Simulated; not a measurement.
# Structures of KIr3: which is lowest?

Plane-wave DFT with scalar-relativistic PAW potentials, cutoff 500 eV, Γ-centred meshes chosen by cell and gap, Gaussian smearing with energies taken to zero width. Every cell was relaxed (cell and atoms) in a run of its own, within the symmetry of its start. Functional: r2SCAN.

Relaxed structures (starts from databases or built by putting these elements on another compound's sites):
A. Fm-3m, 4 atoms in the computed cell, a = 6.416 Å; sites (symmetry × multiplicity) K m-3m × 4, Ir -43m × 8 + m-3m × 4; start: built
B. Pm-3m, 4 atoms in the computed cell, a = 4.038 Å; sites (symmetry × multiplicity) K m-3m × 1, Ir 4/mm.m × 3; start: built

Task: Rank them by energy. Could pressure change the order?

Result:
```tsv
structure	group	E − E(lowest) (meV/atom)	V (Å³/atom)	gap on mesh (eV)
B	Pm-3m	0.0	16.47	0.00
A	Fm-3m	78	16.51	0.00
```

B is lowest, 78 meV/atom under A. The two lowest differ in volume by under 3 %, too little for a first-order estimate of what pressure does to that pair (other pairs aren't weighed here); with rigid cells even 3 % in favour of the higher one would need about 25 GPa. Other structures may lie lower than all of these, and vibrations aren't counted.

Spin-orbit coupling is left out, which matters for the bands of heavy elements.

Cost: of two timed runs behind this (r2SCAN cell relaxation; inputs of 4 atoms), the shorter needed 33 s of wall time and the longer 56 s, on one thread of AMD EPYC 7B13 (Zen 3). Launch command: `dft run input.yaml --threads 1 --pin off --max-ram 2560MiB --backend cpu --events-out ev --progress --plain --runs-dir out`. The hosts were shared with other jobs. The program was a development build.
